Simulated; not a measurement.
## Ni started on a Li site in rocksalt LiF, 64 atoms, charge −1

All numbers come from an electronic-structure code (PAW, plane waves, no spin–orbit coupling) at the single k point (¼, ¼, ¼) without its symmetry partners. The atoms were relaxed with PBEsol in a fixed cell; other functionals are single points on those atoms unless said otherwise. The valence top and gap of the host come from its small cell on a dense mesh, with the band extrema sought between the mesh points, lined up by the mean potential, PBEsol gap 9.05 eV, HSE06 gap 11.54 eV. The charge correction uses an assumed dielectric constant of 9.0.

Cell: a = 8.015 Å, b = 8.015 Å, c = 8.015 Å, α = 90.00°, β = 90.00°, γ = 90.00°.

Nearest atoms after relaxation, from the placed atom (for vacancies from the middle of the vacant sites): F at 1.82 Å, F at 1.82 Å, Li at 2.17 Å, F at 2.47 Å, F at 2.47 Å, Li at 2.48 Å, Li at 2.49 Å, Li at 2.49 Å.

Chemical potentials μ are those of reference phases of the elements at zero temperature by the same functional (the usual solids, diamond for C, grey Sn, and the molecules H2, N2, O2, F2, Cl2, Br2 and S8).

| functional | E(defect) − E(host) − Σ nμ + q·E_VBM (eV) | monopole (eV) | alignment (eV) | formation energy at E_F = VBM (eV) | moment (μB) | wall time, shared host |
| --- | --- | --- | --- | --- | --- | --- |
| PBEsol | 12.83 | 0.28 | -0.12 | 12.99 | 0 (no spin) | 2.9 min on 8 threads of EPYC 7R43 (relaxation) |

Q: Estimate the formation energy and moment that HSE06 gives on these atoms.

A: 14.07 eV at E_F = VBM (13.91 eV before the monopole term 0.28 eV and the alignment -0.12 eV), moment 0 (no spin).

Q: How does the monopole term follow by hand for this cubic cell?

A: q²·α·e²/(4πε₀)/(2εL) with the Madelung constant α = 2.837 and e²/4πε₀ = 14.40 eV·Å: 1 × 2.837 × 14.40 / (2 × 9.0 × 8.015) = 0.28 eV.

HSE06 one-electron levels near the gap (the ten most localised at most), from the host's valence top, not corrected for the charge's images:

| level (eV) | spin | filling | atoms sharing it | element of the atom with most weight |
| --- | --- | --- | --- | --- |
| 6.29 | both | 2.00 | 1.2 | Ni |
| 6.40 | both | 2.00 | 1.2 | Ni |
| 6.47 | both | 2.00 | 1.2 | Ni |
| 6.60 | both | 2.00 | 1.2 | Ni |
| 7.02 | both | 2.00 | 1.9 | Ni |
| 11.79 | both | 0.00 | 8.5 | Ni |

All elements are taken at their own reference at once; growth conditions shift these energies, within the limits that competing phases set.

The runs had no spin; a d shell or close levels can favour a state with a moment.

One k point and a cell of this size can leave errors of several tenths of an eV in such numbers.
